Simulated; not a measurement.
## Electric field gradients in SiO₂ at a changed volume

The cell is a diffraction structure from the COD, relaxed with PBE at fixed cell and then changed (volume scaled by 1.02, ions relaxed).

Space group P3_221 (No. 154); a = 4.9489, c = 5.4442 Å, γ = 120.00°.

```
site  Wyckoff  site symmetry       x       y       z
  Si       3a            .2.  0.4690  0.0000  0.6667
   O       6c              1  0.4119  0.2693  0.7835
```

One atom of each set is listed.

Level of theory: DFT, PBE, plane waves and PAW, scalar-relativistic, 420 eV cutoff, Γ-centred 7×7×6 k-points, Fermi–Dirac smearing 0.02 eV.

V_zz is the principal component of the electric field gradient with the largest magnitude, η = (V_xx − V_yy)/V_zz and C_Q = eQV_zz/h.

¹⁷O: I = 5/2, Q = -25.58 mb. Nuclear quadrupole moments: year-2017 set (Pyykkö).

```tsv
site	atoms	first shell	V_zz (10²¹ V/m²)	η	C_Q (MHz)
Si	3	4 O at 1.62–1.63 Å	0.73	0.52	–
O	6	2 Si at 1.62–1.63 Å, angle 143°	9.52	0.22	-5.89
```

At O V_zz runs parallel to the line that joins its two neighbours (within 1°).

Si has no stable isotope with a ground-state quadrupole moment in the table, so no C_Q is given.

Cost: the run behind this (9 atoms in its input) needed 15 s of wall time on 4 threads of Intel Xeon Platinum 8259CL (Skylake/Cascade Lake), with a peak memory of 0.55 GiB. The host was shared, so the time is rough. The program was a development build.
